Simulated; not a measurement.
Relaxed sheet of SiTe2 (a trial structure of the 1H type):

```xyz
3
Lattice="3.5171 0.0000 0.0000 -1.7586 3.0459 0.0000 0.0000 0.0000 32.0000" Properties=species:S:1:pos:R:3 pbc="T T F"
Si    0.0000    0.0000   16.0000
Te    0.0000    2.0306   17.9120
Te    0.0000    2.0306   14.0880
```

Method: DFT PBE+D3(BJ), scalar-relativistic, plane waves, PAW. Plane waves to 420 eV, a k mesh through Γ of 15×15×1 on the computed 3-atom cell and Gaussian smearing (0.10 eV); no spin polarisation. No periodic images along c.

Atoms relax at each strain; stress is positive in compression. Unstrained: gap none (metal or semimetal), thickness 3.824 Å.

Q: How does it respond to biaxial strain of -4, -2, +2, +4, +7 %?

A:
| strain (%) | ΔE (meV/cell) | σxx (N/m) | σyy (N/m) | gap | thickness (Å) |
| --- | --- | --- | --- | --- | --- |
| -4 | 117.1 | 5.08 | 5.08 | none (metal or semimetal) | 3.873 |
| -2 | 24.2 | 2.15 | 2.15 | none (metal or semimetal) | 3.854 |
| +2 | 15.7 | -1.32 | -1.32 | none (metal or semimetal) | 3.757 |
| +4 | 74.6 | -2.72 | -2.72 | none (metal or semimetal) | 3.728 |
| +7 | 207.7 | -3.55 | -3.55 | none (metal or semimetal) | 3.618 |

Spin-orbit coupling is left out, which matters for the bands of heavy elements.

Wall time of the runs with 3 atoms in the input, where recorded: PBE+D3(BJ) cell relaxation, 59 s on one thread of Arm Neoverse V2; PBE+D3(BJ) relaxation (5 runs), 71 s to 2 min each on one thread (processor not recorded). Each time covers all that its run computed. Some hosts were shared, and the program was a development build.
